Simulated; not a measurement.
Level of theory: DFT PBE, scalar-relativistic, plane waves, PAW. Settings: cutoff 420 eV, Γ-centred meshes spaced at most about 0.3 Å⁻¹, and about 0.25 Å⁻¹ or finer for metals (2π included), Gaussian smearing. No spin polarisation.

All energies are static (0 K, no zero-point motion).

Problem. Order these relaxed structures of Ga2PdS3 by energy, lowest first, with the energy over the lowest of them.
A.

```
CELL_PARAMETERS angstrom
6.49581 0.00000 0.00000
-3.24791 5.62554 0.00000
0.00000 0.00000 3.29677
ATOMIC_POSITIONS crystal
Ga 0.33333 0.66667 0.00000
Ga 0.66667 0.33333 0.00000
Pd 0.00000 0.00000 0.00000
S 0.50000 0.00000 0.50000
S 0.50000 0.50000 0.50000
S 0.00000 0.50000 0.50000
```

B.

```
CELL_PARAMETERS angstrom
4.58809 0.00000 0.00000
-2.29404 3.97340 0.00000
0.00000 0.00000 9.10079
ATOMIC_POSITIONS crystal
Ga 0.33333 0.66667 0.00000
Ga 0.66667 0.33333 0.00000
Pd 0.00000 0.00000 0.00000
S 0.00000 0.00000 0.26952
S 0.00000 0.00000 0.73048
S 0.00000 0.00000 0.50000
```

C.

```
CELL_PARAMETERS angstrom
3.41875 0.00000 0.00000
0.00000 3.41875 0.00000
0.00000 0.00000 9.54136
ATOMIC_POSITIONS crystal
Ga 0.00000 0.50000 0.73034
Ga 0.50000 0.00000 0.26966
Pd 0.00000 0.00000 0.00000
S 0.00000 0.50000 0.34308
S 0.50000 0.00000 0.65692
S 0.50000 0.50000 0.00000
```

Solution. C (0 meV/atom), A (448 meV/atom), B (471 meV/atom). Forms: C P-4m2; A P6/mmm; B P6/mmm. Counting S atoms around Ga and Pd (those within 1.25 times the shortest such distance or 1.15 times the sum of covalent radii, 1.27 where that leaves under three; a plus sign parts nearer from farther groups; the shortest distance is added where it exceeds 1.18 times the sum of covalent radii): C has Ga 4+2, Pd 4; A has Ga 6, Pd 12 from 3.6 Å; B has Ga 6 from 3.6 Å, Pd 2. B holds S–S units of three or more atoms (shortest 2.10 Å) (bonds between like non-metal atoms; other contacts aren't counted). All come from invented guesses.

For metals, differences of a few meV/atom aren't resolved. No dispersion correction is applied, so the spacing and binding between layers, chains or molecules are poorly described (P-4m2), and this can change margins and order among such cells. Cells relaxed within their symmetry can be saddle points. Some candidate types were left out of the draw beforehand, so a known form may be missing.
